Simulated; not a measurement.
## Property card of a TaSe2 sheet

The cell was found from a structure generator's guess, not taken from experiment.

Method: DFT PBE, scalar-relativistic, plane waves, PAW. Cutoff 420 eV; k points 18×18×1 on the computed 3-atom cell (Γ-centred); Gaussian smearing, width 0.10 eV; no spin polarisation.

Only a and b repeat, and vacuum parts the sheet from its images along c.

```
Ta Se
1.0
     3.47173    0.00000    0.00000
    -1.73586    3.00660    0.00000
     0.00000    0.00000   30.33619
Ta Se
1 2
Direct
  0.66667 0.33333 0.30061
  0.33333 0.66667 0.35584
  0.33333 0.66667 0.24537
```

Formation energies are uncorrected and refer to the elements' standard structures at the same level.

```json
{"Layer group": "p-6m2 (No. 78)", "In-plane cell": "a = 3.472 Å, b = 3.472 Å, γ = 120.0°", "Area per atom": "3.48 Å²", "Thickness between the outermost nuclei": "3.35 Å", "Energy over the elements": "−0.82 eV/atom", "Band gap over mesh and path": "none (metal or semimetal)", "Density of states at the Fermi level": "2.7 states/eV per cell", "Löwdin character within 0.5 eV of the Fermi level": "Ta 5d 74 %, Se 4p 21 %", "Bader charges (e)": "Ta1 1.54, Se2 -0.77, Se3 -0.77"}
```

Levels along Γ–M–K–Γ, in eV from the Fermi level, sorted by energy at each point. Points in fractions of the primitive reciprocal vectors: Γ (0.000 0.000 0.000), M (0.500 0.000 0.000), K (0.333 0.333 0.000).
```
point  k (1/Å, with 2π)  band 20  band 21  band 22  band 23  band 24  band 25  band 26
    Γ             0.000    -1.56    -0.89    -0.89     0.70     3.16     3.16     3.27
    -             0.149    -1.73    -1.01    -0.87     0.65     3.03     3.04     3.20
    -             0.298    -1.73    -1.30    -0.95     0.47     2.73     2.93     3.05
    -             0.448    -1.66    -1.50    -1.14     0.12     2.64     2.90     3.07
    -             0.597    -2.00    -1.32    -1.27    -0.25     2.76     2.84     3.40
    -             0.746    -2.26    -1.45    -1.09    -0.44     2.90     3.00     3.74
    -             0.896    -2.43    -1.51    -0.97    -0.41     3.02     3.25     3.98
    M             1.045    -2.49    -1.53    -0.94    -0.35     3.08     3.40     4.05
    -             1.131    -2.52    -1.52    -1.16    -0.22     3.06     3.41     4.11
    -             1.217    -2.58    -1.59    -1.53    -0.04     3.00     3.46     4.24
    -             1.303    -2.65    -2.10    -1.54     0.13     2.85     3.56     4.17
    -             1.390    -2.70    -2.61    -1.58     0.28     2.64     3.71     3.96
    -             1.476    -3.05    -2.72    -1.64     0.45     2.40     3.81     3.88
    -             1.562    -3.28    -2.72    -1.69     0.59     2.19     3.73     4.03
    K             1.648    -3.31    -2.71    -1.71     0.66     2.10     3.71     4.09
    -             1.821    -3.16    -2.75    -1.60     0.41     2.42     3.73     3.77
    -             1.993    -2.77    -2.52    -1.35     0.07     2.73     3.29     3.61
    -             2.165    -2.66    -1.91    -1.09    -0.08     2.47     3.16     3.29
    -             2.338    -2.29    -1.61    -0.92     0.04     2.46     2.97     2.99
    -             2.510    -1.69    -1.61    -0.84     0.39     2.65     2.87     2.98
    -             2.682    -1.78    -1.07    -0.86     0.63     2.98     3.01     3.18
    Γ             2.855    -1.56    -0.89    -0.89     0.70     3.16     3.16     3.27
```

The last run used an 18×18×1 mesh for its 3-atom cell and Gaussian smearing of 0.10 eV. Spin–orbit coupling, which can matter for Ta, is left out. An odd number of electrons in the primitive cell allows no gap without spin; a larger cell or a magnetic state could open one. The reference form of Se is held partly by dispersion forces, which this level lacks.

Timing: one of the runs behind this, the PBE single point (3 atoms in its input), took 2.3 min (wall time) on one thread of Arm Neoverse V1, with a peak memory of 0.71 GiB. The command was `dft run input.yaml --threads 1 --pin off --max-ram 2048MiB --backend cpu --events-out ev --progress --plain --runs-dir out`. The host was shared, so the time is rough. The program was a development build.
